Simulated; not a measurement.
Single run: CrW

The input file (plane waves):

```yaml
crystal:
  lattice:
    - [0.0, 2.337463, 2.337463]
    - [2.337463, 0.0, 2.337463]
    - [2.337463, 2.337463, 0.0]
  atoms:
    - { symbol: Cr, position: [0.0, 0.0, 0.0] }
    - { symbol: W, position: [0.5, 0.5, 0.5] }
  symmetry: { tolerance: 0.0003 }
kpoints:
  mp_grid: { grid: [7, 7, 7], shift: [0, 0, 0] }
magnetization:
  spin_polarized: false
scf:
  occupations: { method: fermi_dirac, width: 0.3 }
  n_extra_bands: 0
  max_iter: 100
hamiltonian:
  pseudopotentials: { kind: paw }
  xc: pbe
basis:
  ecutwfc: 420
output:
  forces: true
  stress: true
  eigenvalues: true
```

Run with:

```bash
dft run input.yaml --threads 1 --pin off --max-ram 2560MiB --backend cpu --events-out ev --progress --plain --runs-dir out
```

Origin of the cell: a known structure type with other elements, at an estimated volume, so it need not be a known compound.

Output:

```
Error: inconsistent input (scf.n_extra_bands, scf.occupations.method): n_bands = 14 leaves no empty band above the 14 bands per channel that the deck's 28 electrons occupy, and the occupations search for the Fermi level (a smearing at a finite width, or tetrahedra): a level found among occupied bands alone can fill a metal as an insulator; raise scf.n_extra_bands until at least […]
```

**Question.** What is wrong with this input?

**Answer.** It holds too few bands: `scf.n_extra_bands` typed as 0; `scf.occupations` typed as { method: fermi_dirac, width: 0.3 }. The input was rejected before any iteration.

Timing: the run behind this (2 atoms in its input) lasted 0.06 s of wall time on one thread of Arm Neoverse V1. The host was shared with other jobs. The program was a development build.
